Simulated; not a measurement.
Computed with DFT PBE, scalar-relativistic, plane waves, PAW, and for the lanthanide a 4f-in-core norm-conserving potential. Cutoff 660 eV, Γ-centred meshes of about 0.25 Å⁻¹ or finer for metals and 0.3 Å⁻¹ for insulators (2π included), Gaussian smearing. No spin polarisation.

This relaxed PrTaF2 cell comes from a structure search over trial cells.

```
Pr Ta F
1.0
     3.44831    0.00000    0.00000
     0.00000    3.44831    0.00000
     0.00000    0.00000    5.75328
Pr Ta F
1 1 2
Direct
  0.50000 0.50000 0.99590
  0.00000 0.00000 0.39462
  0.50000 0.00000 0.65164
  0.00000 0.50000 0.65164
```

Wave vectors count in units of this cell's reciprocal vectors.

**Question.** Is it a true minimum?

**Answer.** No. The phonons on a 2×2×1 q mesh of the computed 4-atom cell go imaginary, to 90i cm⁻¹ at q = (-0.50, -0.50, 0.00). (Phonon run: 10×10×6 k mesh, Gaussian smearing of 0.10 eV.) With atoms moved at random and symmetry off, it falls by 51 meV/atom into Pc (No. 7). Conventional cell: a = 5.771 Å, b = 5.113 Å, c = 4.864 Å, β = 93.5°. Around Pr lie 4 F at 2.55–2.67 Å, 3 Ta at 3.23–3.42 Å, 4 Pr at 3.45–3.60 Å, 1 Ta at 3.67 Å, 1 F at 3.81 Å, 4 F at 3.99–4.16 Å and 2 Ta at 4.02–4.15 Å; Ta is surrounded by 3 F at 2.09–2.23 Å, 2 Ta at 3.06 Å, 3 Pr at 3.23–3.42 Å, 1 F at 3.32 Å, 1 Pr at 3.67 Å, 2 F at 3.86–3.87 Å, 2 Pr at 4.02–4.15 Å, 1 F at 4.03 Å, 2 Ta at 4.06 Å and 1 F at 4.26 Å; F on its first site is surrounded by 2 Ta at 2.19–2.23 Å, 4 F at 2.49–2.59 Å, 2 Pr at 2.61–2.67 Å and 1 F at 2.77 Å; F on its second site has 1 Ta at 2.09 Å, 4 F at 2.50–2.59 Å, 2 Pr at 2.55–2.57 Å and 1 F at 2.77 Å.

```cif
data_structure
_symmetry_space_group_name_H-M 'Pc'
_symmetry_Int_Tables_number 7
_cell_length_a 5.7715
_cell_length_b 5.1127
_cell_length_c 4.8636
_cell_angle_alpha 90.000
_cell_angle_beta 93.543
_cell_angle_gamma 90.000
_cell_volume 143.24
loop_
_atom_site_label
_atom_site_type_symbol
_atom_site_symmetry_multiplicity
_atom_site_Wyckoff_symbol
_atom_site_fract_x
_atom_site_fract_y
_atom_site_fract_z
_atom_site_occupancy
Pr1 Pr 2 a 0.01620 0.73985 0.49056 1
Ta1 Ta 2 a 0.61618 0.18157 0.44943 1
F1 F 2 a 0.34435 0.05449 0.71539 1
F2 F 2 a 0.32927 0.41828 0.34480 1
```

These runs have no spin–orbit coupling, which can matter for Ta. Phonons of metals hang on the k mesh and the smearing.

The lanthanide is trivalent by construction, without f bands, f moments or other valences.

Wall times, where recorded: PBE cell relaxation (2 runs, 4 to 8 atoms), 3.8 min each on 1 to 4 threads; PBE phonon run, 6.7 min on 3 threads. They ran on Intel Xeon Platinum 8259CL (Skylake/Cascade Lake). Launch command of the longest: `dft run input.yaml --threads 3 --pin off --max-ram 8448MiB --backend cpu --events-out ev --progress --plain --runs-dir out`. The times give a sense of scale, and aren't a controlled comparison. The hosts were shared with other jobs. The program was a development build.
